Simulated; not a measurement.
Computed with DFT PBE, scalar-relativistic, plane waves, PAW. Settings: cutoff 420 eV, Γ-centred meshes spaced at most about 0.3 Å⁻¹, and about 0.25 Å⁻¹ or finer for metals (2π included), Gaussian smearing. No spin polarisation.

These are static total energies at zero pressure.

**Question.** Order these relaxed structures of BeBr3 by energy, lowest first, with the energy over the lowest of them.
A.

```
CELL_PARAMETERS angstrom
11.19655 0.00000 0.00000
-5.59827 9.69650 0.00000
0.00000 0.00000 3.00107
ATOMIC_POSITIONS crystal
Be 0.66667 0.33333 0.75000
Be 0.33333 0.66667 0.25000
Br 0.23412 0.46825 0.75000
Br 0.53175 0.76587 0.75000
Br 0.23412 0.76587 0.75000
Br 0.76587 0.53175 0.25000
Br 0.46825 0.23412 0.25000
Br 0.76587 0.23412 0.25000
```

B.

```
CELL_PARAMETERS angstrom
-1.95886 1.95886 7.44701
1.95886 -1.95886 7.44701
1.95886 1.95886 -7.44701
ATOMIC_POSITIONS crystal
Be 0.00000 0.00000 0.00000
Br 0.50000 0.50000 0.00000
Br 0.25000 0.75000 0.50000
Br 0.75000 0.25000 0.50000
```

**Answer.** A (0 meV/atom), B (767 meV/atom). Forms: A P6_3/mmc; B I4/mmm. Counting Br atoms around Be (those within 1.25 times the shortest such distance or 1.15 times the sum of covalent radii; the shortest distance is added where it is long for a bond): A has Be 6; B has Be 4 from 2.8 Å. Both come from invented guesses.

Weakly bound directions are ill-defined at this level, which has no dispersion term (P6_3/mmc, I4/mmm), and this can change margins and order among such cells. In I4/mmm an odd number of electrons in the primitive cell allows no gap without spin; a larger cell or a magnetic state could open one. Cells relaxed within their symmetry can be saddle points. Some candidate types were left out of the draw beforehand, so a known form may be missing.
